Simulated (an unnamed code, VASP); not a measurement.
# One calculation of BeTe, two programs

```
Be Te
1.0
     3.99070    0.00000    0.00000
    -1.99535    3.45605    0.00000
     0.00000    0.00000    6.58567
Be Te
2 2
Cartesian
  0.0000 2.3040 0.0079
  1.9953 1.1520 3.3008
  0.0000 2.3040 2.4683
  1.9953 1.1520 5.7611
```

The cell comes from a database or a generator and needn't be the stable form of this composition.

Alike in both runs: task single point; functional PBE; k mesh 9 × 9 × 5; occupations fermi-dirac, width 0.03 eV; no spin polarisation.

|  | VASP | unnamed code |
| --- | --- | --- |
| version | VASP 6.6.1 | unnamed code |
| potentials or method | VASP PAW PBE potentials, release 64 (Be, Te), cutoff 520 eV | all-electron LAPW, scalar-relativistic |

```tsv
	VASP	unnamed code	unnamed code less VASP
gap on the k mesh at the Fermi level (eV)	2.25	2.27	+0.014
pressure (GPa)	0.1	0.0	-0.13
```

The unnamed code ran all-electron here, so the differences hold the error of VASP's frozen core and of both bases.

Caveats: spin-orbit coupling is left out, which moves the levels of the heavy elements; an odd mesh through Γ misses points on the zone boundary, where band edges often lie. PBE gaps usually lie below the measured ones, often by a third to a half.
